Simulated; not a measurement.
Is this FeGe$_{3}$O$_{8}$ result the lowest state?

We look at FeGe$_{3}$O$_{8}$: a cell of a measured crystal with one cation replaced (not relaxed), with 12 atoms per cell. One Ge of COD entry 9007435 is replaced by Fe, with no charge compensation.

Level of theory: development build ahead of 0.2.0, DFT, PBE+U, PAW, plane waves, scalar-relativistic.

```yaml
crystal:
  lattice:
    - [4.395, 0.0, 0.0]
    - [0.0, 4.395, 0.0]
    - [0.0, 0.0, 5.72]
  atoms:
    - { symbol: Fe, position: [0.0, 0.0, 0.0], spin: 4.0 }
    - { symbol: Ge, position: [0.0, 0.0, 0.5] }
    - { symbol: Ge, position: [0.5, 0.5, 0.25] }
    - { symbol: Ge, position: [0.5, 0.5, 0.75] }
    - { symbol: O, position: [0.307, 0.307, 0.0] }
    - { symbol: O, position: [0.307, 0.307, 0.5] }
    - { symbol: O, position: [0.193, 0.807, 0.25] }
    - { symbol: O, position: [0.193, 0.807, 0.75] }
    - { symbol: O, position: [0.693, 0.693, 0.0] }
    - { symbol: O, position: [0.693, 0.693, 0.5] }
    - { symbol: O, position: [0.807, 0.193, 0.25] }
    - { symbol: O, position: [0.807, 0.193, 0.75] }
magnetization:
  spin_polarized: true
hamiltonian:
  xc: pbe
  pseudopotentials: { kind: paw }
  hubbard: { sites: [{ species: Fe, l: d, u_eff: 2.5 }] }
basis:
  ecutwfc: 420
kpoints:
  mp_grid: { grid: [3, 3, 2] }
scf:
  occupations: { method: fermi_dirac, width: 0.02 }
  lower_state_search: "off"
  algorithm: density_mixing
  mixing: { spin_hold: "off" }
output:
  forces: true
  stress: true
  write_density: true
  write_potential: true
  elf: true
  volumetric_format: npy
```

The run was started with:
```sh
dft run input.yaml --threads 4 --pin off --max-ram 9216MiB --backend cpu --events-out ev --progress --plain --runs-dir out
```

Wall time and machine: 5.4 s on 4 threads of Arm Neoverse V2, with other jobs on the host, peak memory 0.57 GiB.

The end of the output:

```
SCF converged after 22 iterations
Magnetization: 4.0000 μB (55.0000 up, 51.0000 down)
Absolute magnetization: 4.1387 μB (∫|ρ↑−ρ↓|, with the PAW one-centre terms)
Spin contamination: 0.1135 ħ² per cell (⟨S²⟩ above its minimum at these occupations)
Per-site moments (μB) at R_I (Å): [(3.2033, 0.7699), (0.0090, 0.7699), (0.0065, 0.7699), (0.0065, 0.7699), (0.0394, 0.7699), (0.0197, 0.7699), (0.0532, 0.7699), (0.0532, 0.7699), (0.0394, 0.7699), (0.0197, 0.7699), (0.0532, 0.7699), (0.0532, 0.7699)]
Free energy (F): -21900.322963 eV
Harris-Foulkes:  -21900.322963 eV  (|F-HF|=8.01e-9)
Internal energy: -21900.317189 eV  (E = F + TS)
E sigma→0 (E₀):  -21900.320076 eV
Entropy (-TS):   -0.005774 eV (-0.481 meV/atom)
Fermi energy:    11.224240 eV
--- Forces (eV/Å), atoms counted from 1 ---
  atom   1  Fe    -0.00000000    -0.00000000     0.00000000
  atom   2  Ge     0.00000000     0.00000000     0.00000000
  atom   3  Ge    -0.00000000     0.00000000    -0.30008587
  atom   4  Ge    -0.00000000     0.00000000     0.30008587
  atom   5  O      0.29473734     0.29473734     0.00000000
  atom   6  O     -0.29326696    -0.29326696     0.00000000
  atom   7  O      0.38250568    -0.38250568     0.55595085
  atom   8  O      0.38250568    -0.38250568    -0.55595085
  atom   9  O     -0.29473734    -0.29473734     0.00000000
  atom  10  O      0.29326696     0.29326696     0.00000000
  atom  11  O     -0.38250568     0.38250568     0.55595085
  atom  12  O     -0.38250568     0.38250568    -0.55595085
--- Stress (GPa, compression-positive) ---
       16.623558       0.701783       0.000000
        0.701783      16.623558       0.000000
        0.000000       0.000000      19.532920
  P = ⅓ Tr σ = 17.5933 GPa (175.933 kbar)
```

The mesh is coarse, so energy differences (and at times their sign) aren't converged.

A static U favours moments and orbital order; the result depends on U and need not be the measured state. With one magnetic atom in the cell its copies can only be parallel; orders in a larger cell may lie lower.

Site moments are taken inside atomic spheres and don't add up to the total.

Eigenvalues of the Hubbard occupation matrices: Fe1 up 0.80 0.86 0.99 1.00 1.00, down 0.08 0.21 0.22 0.33 0.37.

Would you trust this as the ground state? If a lower solution is known, describe it.

No, on this mesh. A state 50.7 meV/atom (0.609 eV per cell) lower exists in this cell: spin-polarised, site moments Fe1 1.64 μB, total 2.00 μB per cell, a gap of 0.59 eV on the k-mesh. It was reached from: usual moment, default search for lower states [Fe1 4.00 μB]; spin on, no moments given (the program may seed its own), plain SCF. Its occupation eigenvalues are Fe1 up 0.47 0.49 0.99 1.00 1.00, down 0.21 0.23 0.35 0.38 0.98. The wrong state matters: the pressure is 10.9 GPa there against 17.6 GPa here, and forces differ by up to 1.28 eV/Å (largest force 0.86 there, 0.78 eV/Å here). Only collinear orders within this cell were tried; the true ground state may need a larger cell.
